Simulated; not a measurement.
Theory: DFT PBE, scalar-relativistic, plane waves, PAW. All cells share a 420 eV cutoff and Γ-centred k meshes spaced at most about 0.3 Å⁻¹ (about 0.25 or finer for metals, 2π included). No spin polarisation.

Temperature and zero-point effects are left out.

**Question.** Which of these relaxed structures of Ca₃Si₂N is the lowest in energy?
A.

```
Ca Si N
1.0
     0.00000    5.09838    7.53365
     2.46989    0.00000    7.53365
     2.46989    5.09838    0.00000
Ca Si N
3 2 1
Direct
  0.35293 0.35293 0.64707
  0.64707 0.64707 0.35293
  0.00000 0.00000 0.00000
  0.00000 0.00000 0.50000
  0.50000 0.50000 0.00000
  0.50000 0.50000 0.50000
```

B.

```
Ca Si N
1.0
     3.87558    0.00000    0.00000
     0.00000    3.87558    0.00000
     0.00000    0.00000    8.94103
Ca Si N
3 2 1
Direct
  0.50000 0.50000 0.00000
  0.00000 0.50000 0.36030
  0.50000 0.00000 0.63970
  0.00000 0.50000 0.74818
  0.50000 0.00000 0.25182
  0.00000 0.00000 0.00000
```

**Answer.** B. The other, A, lies 22 meV/atom higher. Forms: B P-4m2; A Fmmm. Counting Ca or Si atoms around N (for each partner element, those within 1.25 times its shortest distance or 1.15 times the sum of covalent radii, where it is the nearest in units of that sum or under 1.3): B has N 4; A has N 4. A holds Si–Si chains (shortest 2.47 Å); in B the shortest Si–Si distance is 3.88 Å. Both come from invented guesses. The lowest form computed isn't among them: it has space group P4mm (No. 99), 29.3 Å³/atom and lies 0.32 eV/atom below the best shown. Even the lowest of the cells shown lies +0.22 eV/atom against the elements.

For metals, differences of a few meV/atom aren't resolved. A magnetic state wasn't ruled out in cells without spin, among them P-4m2, Fmmm. Cells relaxed within their symmetry can be saddle points. Some candidate types were left out of the draw beforehand, so a known form may be missing.
